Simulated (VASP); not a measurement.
# AlRu (P4/mmm) in VASP: settings compared

The runs below take AlRu through relaxation of cell and atoms, single point, with RPBE, vdW-DF.

Everything below comes from runs of VASP 6.6.1. Logs are shortened: lines on timing, memory, paths and dates and some standing lists are left out, and cuts for length are marked.

## Step 1: Starting point

Symmetry: P4/mmm, No. 123, tetragonal system. The conventional cell has a = 2.851 Å, b = 2.851 Å, c = 3.866 Å, α = 90.00°, β = 90.00°, γ = 90.00°. Al (site symmetry 4/mmm) has 8 Ru at 2.79 Å and 4 Al at 2.85 Å as nearest neighbours. Around Ru (site symmetry 4/mmm) lie 8 Al at 2.79 Å and 4 Ru at 2.85 Å.

The cell was built by a generator and needn't be a form met in nature.

## Step 2: Relaxation of cell and atoms, RPBE

Input file INCAR:

```
SYSTEM = AlRu
ALGO = Normal
EDIFF = 1E-7
EDIFFG = -0.01
ENCUT = 600
GGA = RP
IBRION = 2
ISIF = 3
ISMEAR = 1
LASPH = .TRUE.
LCHARG = .FALSE.
LREAL = .FALSE.
LWAVE = .FALSE.
NELM = 60
NSW = 60
PREC = Accurate
SIGMA = 0.2
```

Input file KPOINTS:

```
k-points
0
G
  9 9 7
  0 0 0
```

Input file POSCAR:

```
AlRu
1.0
    2.8507109300      0.0000000000      0.0000000000
    0.0000000000      2.8507109300      0.0000000000
    0.0000000000      0.0000000000      3.8660285800
Al Ru
1 1
Direct
    0.5000000000      0.5000000000      0.5000000000
    0.0000000000      0.0000000000      0.0000000000
```

Potentials or basis: VASP PAW PBE potentials, release 64 (Al, Ru_pv).

Launch:

```console
cat potpaw_PBE.64/Al/POTCAR potpaw_PBE.64/Ru_pv/POTCAR > POTCAR
mpirun -np 1 vasp_std > vasp.out
```

OUTCAR:

```text
SYSTEM = AlRu
   EDIFF = 1E-7
   EDIFFG = -0.01
   ENCUT = 600
   GGA = RP
   IBRION = 2
   ISIF = 3
   ISMEAR = 1
   LASPH = .TRUE.
   LREAL = .FALSE.
   NELM = 60
   NSW = 60
   PREC = Accurate

 ion  position               nearest neighbor table
   1  0.500  0.500  0.500-   2 2.79   2 2.79   2 2.79   2 2.79   2 2.79   2 2.79   2 2.79   2 2.79

   2  0.000  0.000  0.000-   1 2.79   1 2.79   1 2.79   1 2.79   1 2.79   1 2.79   1 2.79   1 2.79

  LATTYP: Found a simple tetragonal cell.
 ALAT       =     2.8507109300
 C/A-ratio  =     1.3561629625

  Lattice vectors:

 A1 = (   2.8507109300,   0.0000000000,   0.0000000000)
 A2 = (   0.0000000000,   2.8507109300,   0.0000000000)
 A3 = (   0.0000000000,   0.0000000000,   3.8660285800)

Analysis of symmetry for initial positions (statically):
=====================================================================
 Subroutine PRICEL returns:
 Original cell was already a primitive cell.

 Routine SETGRP: Setting up the symmetry group for a
 simple tetragonal supercell.

 Subroutine GETGRP returns: Found 16 space group operations
 (whereof 16 operations were pure point group operations)
 out of a pool of 16 trial point group operations.

The static configuration has the point symmetry D_4h.

Analysis of symmetry for dynamics (positions and initial velocities):
=====================================================================
 Subroutine PRICEL returns:
 Original cell was already a primitive cell.

 Routine SETGRP: Setting up the symmetry group for a
 simple tetragonal supercell.

 Subroutine GETGRP returns: Found 16 space group operations
 (whereof 16 operations were pure point group operations)
 out of a pool of 16 trial point group operations.

The dynamic configuration has the point symmetry D_4h.

 Subroutine INISYM returns: Found 16 space group operations
 (whereof 16 operations are pure point group operations),
 and found     1 'primitive' translations

----------------------------------------------------------------------------------------

                                     Primitive cell

  volume of cell :      31.4175

  direct lattice vectors                    reciprocal lattice vectors
     2.850710930  0.000000000  0.000000000     0.350789689  0.000000000  0.000000000
     0.000000000  2.850710930  0.000000000     0.000000000  0.350789689  0.000000000
     0.000000000  0.000000000  3.866028580     0.000000000  0.000000000  0.258663375

  length of vectors
     2.850710930  2.850710930  3.866028580     0.350789689  0.350789689  0.258663375

  position of ions in fractional coordinates (direct lattice)
[... 113 lines left out ...]
  energy-cutoff  :      600.00
  volume of cell :       31.42
 maximum number of plane-waves:      1061
 NGX is ok and might be reduce to    24
   NGX = 11   NGY = 11   NGZ = 15

--------------------------------------- Ionic step        1  -------------------------------------------

 number of electron      17.0000002 magnetization

 Free energy of the ion-electron system (eV)
  ---------------------------------------------------
  ext. energy  EPLUGINS =         0.00000000
  ---------------------------------------------------
  free energy    TOTEN  =       -12.64627100 eV

  energy without entropy =      -12.64689326  energy(sigma->0) =      -12.64647842

------------------------ aborting loop because EDIFF is reached ----------------------------------------

  FORCE on cell =-STRESS in cart. coord.  units (eV):
  Direction    XX          YY          ZZ          XY          YZ          ZX
  --------------------------------------------------------------------------------------
  -------------------------------------------------------------------------------------
  Total       -2.0478763     -2.0478763     -4.4559755      0.0000000      0.0000000      0.0000000
  in kB     -104.4342342   -104.4342342   -227.2385210      0.0000000      0.0000000      0.0000000
  external PRESSURE =    -145.3689965 kB  Pullay stress =       0.0000000 kB
[... 89 lines left out ...]
  FREE ENERGIE OF THE ION-ELECTRON SYSTEM (eV)
  ---------------------------------------------------
  free  energy   TOTEN  =       -12.8559383940 eV

  energy  without entropy=      -12.8586110826  energy(sigma->0) =      -12.85682929

 E-fermi :   9.5735     XC(G=0): -12.0458

 val. band max:        9.5416379468   @ k =   0.0000   0.0000   0.0000
 cond. band min:       9.5949069800   @ k =   0.0000   0.0000   0.1429
 fundamental gap:      0.0532690332
 Fermi energy:         9.5734898639

 k-point     1 :       0.0000    0.0000    0.0000
  band No.  band energies     occupation
      1     -32.1624      2.00000
      2     -32.1624      2.00000
      3     -32.1200      2.00000
      4       0.4547      2.00000
      5       6.4783      2.00000
      6       6.4905      2.00000
      7       9.5416      1.26580
      8       9.8734     -0.05533
      9       9.8734     -0.05533
     10      14.7525      0.00000
     11      14.7525      0.00000
     12      16.4646      0.00000
[... 333 lines left out ...]
      1     -32.2744      2.00000
      2     -32.1625      2.00000
      3     -32.1498      2.00000
      4       3.7899      2.00000
      5       5.1580      2.00000
      6       7.3925      2.00000
      7       7.7613      2.00000
      8       8.8386      2.00000
      9       9.4662      1.77914
     10      11.4001     -0.00000
     11      17.0412      0.00000
     12      18.1988      0.00000

 [... further k-points ...]

[... ionic steps 4 to 9 ...]

--------------------------------------- Ionic step       10  -------------------------------------------

 number of electron      17.0000002 magnetization

------------------------ aborting loop because EDIFF is reached ----------------------------------------
[... 67 lines left out ...]
--------------------------------------- Ionic step       12  -------------------------------------------

 number of electron      17.0000002 magnetization

 Free energy of the ion-electron system (eV)
  ---------------------------------------------------
  ext. energy  EPLUGINS =         0.00000000
  ---------------------------------------------------
  free energy    TOTEN  =       -13.37900761 eV

  energy without entropy =      -13.37948190  energy(sigma->0) =      -13.37916570

 E-fermi :  10.3699     XC(G=0): -12.3532

 val. band max:       10.3329239327   @ k =   0.1111   0.0000   0.0000
 cond. band min:      10.3777175207   @ k =   0.1111   0.0000   0.1429
 fundamental gap:      0.0447935880
 Fermi energy:        10.3698696580

 k-point     1 :       0.0000    0.0000    0.0000
  band No.  band energies     occupation
      1     -31.3634      2.00000
      2     -31.3530      2.00000
      3     -31.3530      2.00000
      4       0.9232      2.00000
      5       6.9939      2.00000
      6       7.0094      2.00000
      7      10.5493     -0.02179
      8      10.5905     -0.06556
      9      10.5905     -0.06556
     10      16.3089      0.00000
     11      16.3089      0.00000
     12      16.5824      0.00000
[... 374 lines left out ...]
  FREE ENERGIE OF THE ION-ELECTRON SYSTEM (eV)
  ---------------------------------------------------
  free  energy   TOTEN  =       -13.3790076066 eV

  energy  without entropy=      -13.3794819010  energy(sigma->0) =      -13.37916570

 reached required accuracy - stopping structural energy minimisation
```

OSZICAR:

```text
N       E                     dE             d eps       ncg     rms          rms(c)
DAV:   1     0.117882936281E+03    0.11788E+03   -0.10022E+04  1472   0.144E+03
DAV:   2    -0.107283725581E+02   -0.12861E+03   -0.12361E+03  1580   0.352E+02
DAV:   3    -0.131693308521E+02   -0.24410E+01   -0.23567E+01  1688   0.494E+01
[... 129 lines left out ...]
DAV:   3    -0.133790142318E+02    0.39942E-04   -0.80392E-05  1596   0.964E-02    0.168E-02
DAV:   4    -0.133790081692E+02    0.60625E-05   -0.17833E-05  2104   0.396E-02    0.800E-03
DAV:   5    -0.133790077790E+02    0.39022E-06   -0.55472E-07  1508   0.825E-03    0.256E-03
DAV:   6    -0.133790076243E+02    0.15466E-06   -0.86579E-08   972   0.255E-03    0.630E-04
DAV:   7    -0.133790076066E+02    0.17721E-07   -0.16305E-08   736   0.993E-04
  12 F= -.13379008E+02 E0= -.13379166E+02  d E =-.108747E-02
```

CONTCAR:

```text
AlRu
   1.00000000000000
     3.0282746867933628    0.0000000000000000    0.0000000000000000
     0.0000000000000000    3.0282746867933628    0.0000000000000000
     0.0000000000000000   -0.0000000000000001    3.0015296014314328
  Al              Ru
     1     1
Direct
     0.5000000000000000    0.5000000000000000    0.5000000000000000
     0.0000000000000000    0.0000000000000000    0.0000000000000000

  0.00000000E+00  0.00000000E+00  0.00000000E+00
  0.00000000E+00  0.00000000E+00  0.00000000E+00
```

It took 3.7 min on 1 thread of AMD EPYC 7R43 (Zen 3), shared host; peak memory 0.14 GiB.

Results:

```yaml
Free_energy: -13.3790 eV
Relaxed_volume: 13.76 Å³/atom
Relaxed_cell: a = 3.028 Å, b = 3.028 Å, c = 3.002 Å, α = 90.00°, β = 90.00°, γ = 90.00°
Space_group_after_relaxing_to_0.05_Å: Pm-3m (No. 221)
Energy_gained_by_relaxing: 366.4 meV/atom
Ionic_steps: 12
Pressure_after_relaxing: 0.0 GPa
Band_gap_on_the_k_mesh: none (metal or under the smearing width)
```

The path:
| step | energy change (eV) | largest force (eV/Å) | pressure (GPa) | volume (Å³) |
| --- | --- | --- | --- | --- |
| 1 | 0.0000 | 0.0000 | -14.54 | 31.42 |
| 2 | -0.0636 | 0.0000 | 25.82 | 25.34 |
| 3 | -0.2097 | 0.0000 | 3.40 | 27.87 |
| 4 | -0.4222 | 0.0000 | 3.94 | 27.43 |
| 5 | -0.6209 | 0.0000 | 16.04 | 25.69 |
| 6 | -0.6868 | 0.0000 | 8.89 | 26.43 |
| 7 | -0.6896 | 0.0000 | 10.45 | 26.24 |
| 8 | -0.6532 | 0.0000 | -10.08 | 29.25 |
| 9 | -0.7316 | 0.0000 | 0.44 | 27.47 |
| 10 | -0.7316 | 0.0000 | 0.64 | 27.44 |
| 11 | -0.7327 | 0.0000 | 0.11 | 27.51 |
| 12 | -0.7327 | 0.0000 | 0.02 | 27.53 |

Final structure:
```xyz
2
Lattice="3.0283 0.0000 0.0000 0.0000 3.0283 0.0000 0.0000 0.0000 3.0015" Properties=species:S:1:pos:R:3 pbc="T T T"
Al    1.5141    1.5141    1.5008
Ru    0.0000    0.0000    0.0000
```

Caveat: the PAW data sets were made with another functional, which shifts forces and pressure a little.

## Step 3: Single point, vdW-DF

Input file INCAR:

```
  PREC = Accurate
  ENCUT = 520
  EDIFF = 1E-7
  ISMEAR = -1
  SIGMA = 0.1
  LREAL = F
  LASPH = T
  NELM = 60
  ALGO = Fast
  ISIF = 2
  LWAVE = F
  LCHARG = F
  GGA = RE
  LUSE_VDW = T
  AGGAC = 0.0
```

Input file KPOINTS:

```
regular mesh
0
Gamma
  9 9 7
```

Input file POSCAR:

```
AlRu
2.8507
    1.000003834146      0.000000000000      0.000000000000
    0.000000000000      1.000003834146      0.000000000000
    0.000000000000      0.000000000000      1.356168162206
Al Ru
1 1
Direct
    0.5000000000      0.5000000000      0.5000000000
    0.0000000000      0.0000000000      0.0000000000
```

Potentials or basis: VASP PAW PBE potentials, release 54 (Al, Ru_pv).

Launch:

```console
cat potpaw_PBE.54/Al/POTCAR potpaw_PBE.54/Ru_pv/POTCAR > POTCAR
mpirun -np 1 vasp_std > vasp.out
```

Wall time 51 s (1 thread of AMD EPYC 7R43 (Zen 3), shared host); peak memory 0.27 GiB.

Results (log left out):

- Free energy: -7.5272 eV
- Pressure: -12.3 GPa
- Band gap on the k mesh: none (metal or under the smearing width)

Stress tensor (GPa, compression positive):
```
 -8.01   0.00   0.00
  0.00  -8.01   0.00
  0.00   0.00 -20.77
```

Levels at points of the mesh, in eV from the Fermi level:
```
           k point  band 5  band 6  band 7  band 8  band 9  band 10  band 11  band 12
(0.00, 0.00, 0.00)   -3.32   -3.17   -0.09   -0.09    0.60     0.89     6.77     8.07
```

Caveat: the PAW data sets were made with another functional, which shifts forces and pressure a little.

## Step 4: For comparison

An earlier run on the cell as given: functional PBE; potentials or basis VASP PAW PBE potentials, release 64 (Al, Ru_pv); cutoff 520 eV; k mesh 9 × 9 × 7; occupations fermi-dirac, width 0.05 eV; no spin polarisation.

- Pressure: -17.1 GPa
- Band gap on the k mesh: none (metal or under the smearing width)

## Step 5: Overview

```csv
task,level,potentials or basis,cell,cutoff (eV),smearing,gap on the mesh (eV),pressure (GPa)
relaxation of cell and atoms,RPBE,"VASP PAW PBE potentials, release 64 (Al, Ru_pv)",relaxed,600,methfessel-paxton 0.2 eV,none,0.0
single point,vdW-DF,"VASP PAW PBE potentials, release 54 (Al, Ru_pv)",as given,520,fermi-dirac 0.1 eV,none,-12.3
single point,PBE,"VASP PAW PBE potentials, release 64 (Al, Ru_pv)",as given,520,fermi-dirac 0.05 eV,none,-17.1
```

Alike in all rows: no spin polarisation; k mesh 9 × 9 × 7.

Caveats: the PAW data sets were made with another functional, which shifts forces and pressure a little (some runs); so large a pressure means that the cell lies far from this level's equilibrium, or that cutoff or potentials fall short (some runs).

Absolute energies hang on the potentials; compare differences alone.
